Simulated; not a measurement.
Geometry optimisation: input, command and trajectory.

```yaml
crystal:
  lattice:
    - [0.0, 4.3221139256, 4.3221139256]
    - [4.3221139256, 0.0, 4.3221139256]
    - [4.3221139256, 4.3221139256, 0.0]
  atoms:
    - { symbol: Hf, position: [0.625, 0.625, 0.625] }
    - { symbol: Hf, position: [0.125, 0.625, 0.625] }
    - { symbol: Hf, position: [0.625, 0.625, 0.125] }
    - { symbol: Hf, position: [0.625, 0.125, 0.625] }
    - { symbol: As, position: [0.5, 0.5, 0.5] }
    - { symbol: As, position: [0.75, 0.75, 0.75] }
basis:
  ecutwfc: 500
kpoints:
  mp_grid: { grid: [4, 4, 4] }
hamiltonian:
  xc: r2scan
scf:
  occupations: { method: gaussian, width: 0.1 }
  lower_state_search: "off"
output:
  forces: true
  stress: true
  eigenvalues: true
relax:
  adjacent_minimum: "off"
  f_tol: 0.04
  max_steps: 70
  cell: { stress_tol: 0.4 }
```

```bash
dft run input.yaml --threads 1 --pin off --max-ram 2560MiB --backend cpu --events-out ev --progress --plain --runs-dir out
```

Level of theory: DFT r2SCAN, scalar-relativistic, plane waves, PAW.

Of 12 frames 10 are shown, positions in Å and forces in eV/Å; the SCF threshold varies from step to step. Steps run on the plane waves of an earlier cell, with a Pulay correction in the pressure. The basis is chosen afresh for the last frame, the zero of the energies, and at times for earlier ones too; energy and pressure step there, also at an unchanged geometry. Here that happened at step 9 (-107 meV/atom, 3.0 GPa); the frames before carry an error of that size.

```xyz
6
Lattice="0.0000 4.3221 4.3221 4.3221 0.0000 4.3221 4.3221 4.3221 0.0000" Properties=species:S:1:pos:R:3:forces:R:3 pbc="T T T" step=1 free_energy_over_end_meV_per_atom=6752.09 pressure_GPa=120.68
Hf    5.4026    5.4026    5.4026    0.0000    0.0000    0.0000
Hf    5.4026    3.2416    3.2416    0.0000    0.0000    0.0000
Hf    3.2416    3.2416    5.4026    0.0000    0.0000    0.0000
Hf    3.2416    5.4026    3.2416    0.0000    0.0000    0.0000
As    4.3221    4.3221    4.3221    0.0000    0.0000    0.0000
As    6.4832    6.4832    6.4832    0.0000    0.0000    0.0000
6
Lattice="0.0000 4.5328 4.5328 4.5328 0.0000 4.5328 4.5328 4.5328 0.0000" Properties=species:S:1:pos:R:3:forces:R:3 pbc="T T T" step=2 free_energy_over_end_meV_per_atom=4270.50 pressure_GPa=76.00
Hf    5.6660    5.6660    5.6660    0.0000    0.0000    0.0000
Hf    5.6660    3.3996    3.3996    0.0000    0.0000    0.0000
Hf    3.3996    3.3996    5.6660    0.0000    0.0000    0.0000
Hf    3.3996    5.6660    3.3996    0.0000    0.0000    0.0000
As    4.5328    4.5328    4.5328    0.0000    0.0000    0.0000
As    6.7992    6.7992    6.7992    0.0000    0.0000    0.0000
6
Lattice="0.0000 4.7450 4.7450 4.7450 0.0000 4.7450 4.7450 4.7450 0.0000" Properties=species:S:1:pos:R:3:forces:R:3 pbc="T T T" step=3 free_energy_over_end_meV_per_atom=2553.32 pressure_GPa=47.08
Hf    5.9313    5.9313    5.9313    0.0000    0.0000    0.0000
Hf    5.9313    3.5588    3.5588    0.0000    0.0000    0.0000
Hf    3.5588    3.5588    5.9313    0.0000    0.0000    0.0000
Hf    3.5588    5.9313    3.5588    0.0000    0.0000    0.0000
As    4.7450    4.7450    4.7450    0.0000    0.0000    0.0000
As    7.1175    7.1175    7.1175    0.0000    0.0000    0.0000
6
Lattice="0.0000 5.1772 5.1772 5.1772 0.0000 5.1772 5.1772 5.1772 0.0000" Properties=species:S:1:pos:R:3:forces:R:3 pbc="T T T" step=5 free_energy_over_end_meV_per_atom=663.20 pressure_GPa=15.16
Hf    6.4715    6.4715    6.4715    0.0000    0.0000    0.0000
Hf    6.4715    3.8829    3.8829    0.0000    0.0000    0.0000
Hf    3.8829    3.8829    6.4715    0.0000    0.0000    0.0000
Hf    3.8829    6.4715    3.8829    0.0000    0.0000    0.0000
As    5.1772    5.1772    5.1772    0.0000    0.0000    0.0000
As    7.7658    7.7658    7.7658    0.0000    0.0000    0.0000
6
Lattice="0.0000 5.3933 5.3933 5.3933 0.0000 5.3933 5.3933 5.3933 0.0000" Properties=species:S:1:pos:R:3:forces:R:3 pbc="T T T" step=6 free_energy_over_end_meV_per_atom=271.20 pressure_GPa=6.27
Hf    6.7417    6.7417    6.7417    0.0000    0.0000    0.0000
Hf    6.7417    4.0450    4.0450    0.0000    0.0000    0.0000
Hf    4.0450    4.0450    6.7417    0.0000    0.0000    0.0000
Hf    4.0450    6.7417    4.0450    0.0000    0.0000    0.0000
As    5.3933    5.3933    5.3933    0.0000    0.0000    0.0000
As    8.0900    8.0900    8.0900    0.0000    0.0000    0.0000
6
Lattice="0.0000 5.6094 5.6094 5.6094 0.0000 5.6094 5.6094 5.6094 0.0000" Properties=species:S:1:pos:R:3:forces:R:3 pbc="T T T" step=7 free_energy_over_end_meV_per_atom=166.13 pressure_GPa=-0.80
Hf    7.0118    7.0118    7.0118    0.0000    0.0000    0.0000
Hf    7.0118    4.2071    4.2071    0.0000    0.0000    0.0000
Hf    4.2071    4.2071    7.0118    0.0000    0.0000    0.0000
Hf    4.2071    7.0118    4.2071    0.0000    0.0000    0.0000
As    5.6094    5.6094    5.6094    0.0000    0.0000    0.0000
As    8.4142    8.4142    8.4142    0.0000    0.0000    0.0000
6
Lattice="0.0000 5.5833 5.5833 5.5833 0.0000 5.5833 5.5833 5.5833 0.0000" Properties=species:S:1:pos:R:3:forces:R:3 pbc="T T T" step=8 free_energy_over_end_meV_per_atom=163.98 pressure_GPa=0.00
Hf    6.9792    6.9792    6.9792    0.0000    0.0000    0.0000
Hf    6.9792    4.1875    4.1875    0.0000    0.0000    0.0000
Hf    4.1875    4.1875    6.9792    0.0000    0.0000    0.0000
Hf    4.1875    6.9792    4.1875    0.0000    0.0000    0.0000
As    5.5833    5.5833    5.5833    0.0000    0.0000    0.0000
As    8.3750    8.3750    8.3750    0.0000    0.0000    0.0000
6
Lattice="0.0000 5.6791 5.6791 5.6791 0.0000 5.6791 5.6791 5.6791 0.0000" Properties=species:S:1:pos:R:3:forces:R:3 pbc="T T T" step=10 free_energy_over_end_meV_per_atom=16.53 pressure_GPa=1.43
Hf    7.0989    7.0989    7.0989    0.0000    0.0000    0.0000
Hf    7.0989    4.2593    4.2593    0.0000    0.0000    0.0000
Hf    4.2593    4.2593    7.0989    0.0000    0.0000    0.0000
Hf    4.2593    7.0989    4.2593    0.0000    0.0000    0.0000
As    5.6791    5.6791    5.6791    0.0000    0.0000    0.0000
As    8.5187    8.5187    8.5187    0.0000    0.0000    0.0000
6
Lattice="0.0000 5.7748 5.7748 5.7748 0.0000 5.7748 5.7748 5.7748 0.0000" Properties=species:S:1:pos:R:3:forces:R:3 pbc="T T T" step=11 free_energy_over_end_meV_per_atom=0.25 pressure_GPa=0.31
Hf    7.2185    7.2185    7.2185    0.0000    0.0000    0.0000
Hf    7.2185    4.3311    4.3311    0.0000    0.0000    0.0000
Hf    4.3311    4.3311    7.2185    0.0000    0.0000    0.0000
Hf    4.3311    7.2185    4.3311    0.0000    0.0000    0.0000
As    5.7748    5.7748    5.7748    0.0000    0.0000    0.0000
As    8.6622    8.6622    8.6622    0.0000    0.0000    0.0000
6
Lattice="0.0000 5.7748 5.7748 5.7748 0.0000 5.7748 5.7748 5.7748 0.0000" Properties=species:S:1:pos:R:3:forces:R:3 pbc="T T T" step=12 free_energy_over_end_meV_per_atom=0.00 pressure_GPa=0.31
Hf    7.2185    7.2185    7.2185    0.0000    0.0000    0.0000
Hf    7.2185    4.3311    4.3311    0.0000    0.0000    0.0000
Hf    4.3311    4.3311    7.2185    0.0000    0.0000    0.0000
Hf    4.3311    7.2185    4.3311    0.0000    0.0000    0.0000
As    5.7748    5.7748    5.7748    0.0000    0.0000    0.0000
As    8.6622    8.6622    8.6622    0.0000    0.0000    0.0000
```

The start puts this composition into another compound's structure type, which needn't suit it. The cell swells from 26.9 to 64.2 Å³ an atom, so the end can be far from any stable crystal. At the end the space group is Fd-3m (tolerance 0.05 Å).

Time: 6.3 min on 1 thread of Arm Neoverse V2, with other jobs on the host, peak memory 1.6 GiB.

The k mesh is coarse. Spin–orbit coupling is left out, which can shift energies with elements as heavy as these.